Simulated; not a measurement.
LDA, PBE, PBEsol and r²SCAN on C

```
CELL_PARAMETERS angstrom
0.00000 1.78578 1.78578
1.78578 0.00000 1.78578
1.78578 1.78578 0.00000
ATOMIC_POSITIONS crystal
C 0.00000 0.00000 0.00000
C 0.25000 0.25000 0.25000
```

Atoms are numbered in the order listed.

The conventional cell has a = 3.572 Å, b = 3.572 Å, c = 3.572 Å, α = 90.00°, β = 90.00°, γ = 90.00°. C (atom 1) is surrounded by 4 C at 1.55 Å.

The structure comes from a relaxation in the same program, started in the diamond type, and has space group Fd-3m. Whether it is a known phase or the ground state wasn't checked.

One fixed cell is solved with several functionals by full-potential LAPW, scalar-relativistically. A positive pressure means that the functional wants a larger cell.

Sampling and basis: a Γ-centred 13×13×13 k mesh, Fermi–Dirac smearing of 0.05 eV, basis error target 0.5 meV/atom, no spin polarisation.

(1) Order the settings by the pressure that they give at this fixed cell, lowest first.
A. r²SCAN
B. LDA
C. PBE
D. PBEsol

## Answers

(1) B (-14.67 GPa), D (-6.52 GPa), A (-4.40 GPa), C (-0.02 GPa).

Time and hardware: 4 timed runs behind this (inputs of 2 atoms) needed 5.5 to 17 s of wall time each, on one thread (processor not recorded). Launch command of the longest: `dft run input.yaml --threads 1 --pin off --max-ram 2048MiB --backend cpu --events-out ev --progress --plain --runs-dir out`. The program was a development build.
